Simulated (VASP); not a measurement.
# WS₂: G0W0 on PBE, by vacuum

WS₂, sheet, 3 atoms in the cell. PBE, GW; PAW potentials W_sv_GW, S_GW (PBE set).

| Vacuum (Å) | Quasiparticle gap on the mesh (eV) | Gap of the starting point on the mesh (eV) | Quasiparticle gap at the zone centre (eV) | Starting gap at the zone centre (eV) | Correction of the gap between the band edges on the mesh (eV) |
|---|---|---|---|---|---|
| 6 | 2.50 | 1.81 | 3.80 | 2.96 | 0.68 |
| 9 | ? | ? | ? | ? | ? |
| 12 | 2.66 | 1.81 | 3.90 | 2.92 | 0.85 |
| 15 | 2.74 | 1.81 | 3.97 | 2.92 | 0.93 |

What would be expected in the open row?

Answer: Quasiparticle gap on the mesh (eV): 2.58, Gap of the starting point on the mesh (eV): 1.81, Quasiparticle gap at the zone centre (eV): 3.83, Starting gap at the zone centre (eV): 2.92, Correction of the gap between the band edges on the mesh (eV): 0.77.

Limits: spin-orbit coupling is left out, which changes the gap somewhat with W; the sum over empty states is short: their number is 0.6 times that of the plane waves under the response cutoff; the gaps are those between levels on the mesh, so a band edge that lies off it isn't seen; the Coulomb term isn't truncated, so periodic images screen the sheet at any of these heights, and a lone sheet's gap is wider.

## Input of the first row

INCAR.step1:
```
PREC = Accurate
ENCUT = 350
ISMEAR = 0
SIGMA = 0.05
LASPH = T
LREAL = F
GGA = PE
ALGO = Normal
EDIFF = 1E-8
NELM = 150
LWAVE = T
LCHARG = F
KPAR = 4
```

INCAR.step2, as INCAR.step1 but for:
```
- ALGO = Normal
- NELM = 150
+ ALGO = Exact
+ NELM = 1
+ ISTART = 1
+ NBANDS = 88
+ LOPTICS = T
```

INCAR.step3:
```
PREC = Accurate
ENCUT = 350
ISMEAR = 0
SIGMA = 0.05
LASPH = T
LREAL = F
GGA = PE
ALGO = EVGW0
NBANDS = 88
NBANDSGW = 17
ENCUTGW = 80
NOMEGA = 96
PRECFOCK = Fast
ISTART = 1
LWAVE = F
LCHARG = F
NELMGW = 1
OMEGAMAX = 20
KPAR = 4
```

KPOINTS:
```
k-points
0
Gamma
  6 6 1
```

POSCAR:
```
WS2
1.0
    3.1800000000      0.0000000000      0.0000000000
   -1.5900000000     -2.7539607840      0.0000000000
    0.0000000000      0.0000000000     -9.1249999998
W S
1 2
Direct
    0.0000000000      0.0000000000      0.5000000000
    0.3333333334      0.6666666666      0.3287671233
    0.3333333334      0.6666666666      0.6712328767
```

Commands (each step's output is kept before the next begins):
```
cat potpaw_PBE.64/W_sv_GW/POTCAR potpaw_PBE.64/S_GW/POTCAR > POTCAR
cp INCAR.step1 INCAR
mpirun -np 4 vasp_std > vasp.out
cp INCAR.step2 INCAR
mpirun -np 4 vasp_std > vasp.out
cp INCAR.step3 INCAR
mpirun -np 4 vasp_std > vasp.out
```

VASP 6.6.1 took 67 s on 4 cores (Intel Xeon Platinum 8375C @ 2.90GHz (Ice Lake)), a shared host.
